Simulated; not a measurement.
# MnAl$_{5}$: relaxed-ion elastic tensor

The calculation used DFT PBE, scalar-relativistic, plane waves, PAW. Cutoff 420 eV, 8×8×6 k-points (Γ-centred), Fermi-Dirac smearing of 0.15 eV. No spin polarisation.

The cell, relaxed at this level:
```
CELL_PARAMETERS angstrom
4.94050 0.00000 -0.00826
0.00000 4.49690 0.00000
-0.88613 0.00000 8.39762
ATOMIC_POSITIONS crystal
Mn 0.00000 0.34572 0.25000
Mn 0.00000 0.65428 0.75000
Al 0.75917 0.16413 0.65905
Al 0.75917 0.83587 0.15905
Al 0.50000 0.30659 0.25000
Al 0.50000 0.69341 0.75000
Al 0.22871 0.33854 0.53036
Al 0.22871 0.66146 0.03036
Al 0.24083 0.83587 0.34095
Al 0.24083 0.16413 0.84095
Al 0.77129 0.66146 0.46964
Al 0.77129 0.33854 0.96964
```

The structure comes from a generated guess, relaxed at this level; another structure or a mixture of phases may lie lower. In a metal, frequencies and elastic constants depend on the k mesh and the smearing, soft modes and shear constants most.

Question: Give the relaxed-ion elastic constants (GPa, Voigt order xx yy zz yz xz xy, on the Cartesian axes of the cell above).

Answer:
```
232.8  53.5  38.7   0.0   8.3   0.0
 53.5 160.1  50.9   0.0 -10.9   0.0
 38.7  50.9 154.4   0.0   8.8   0.0
  0.0   0.0   0.0   2.0   0.0 -10.5
  8.3 -10.9   8.8   0.0  55.0   0.0
  0.0   0.0   0.0 -10.4   0.0  67.0
```

Question: Is the crystal stable against homogeneous strain?

Answer: Too close to call: the least eigenvalue is 0.4 GPa, within what the k mesh leaves open in a metal.

Timing: the PBE elastic-constant run behind this (12 atoms in its input) needed 26 min (wall time) on 4 threads of Arm Neoverse V2, with a peak memory of 1.7 GiB. The command was `dft run input.yaml --threads 4 --pin off --max-ram 8192MiB --backend cpu --events-out ev --progress --plain --runs-dir out`. The host was shared with other jobs. The program was a development build.
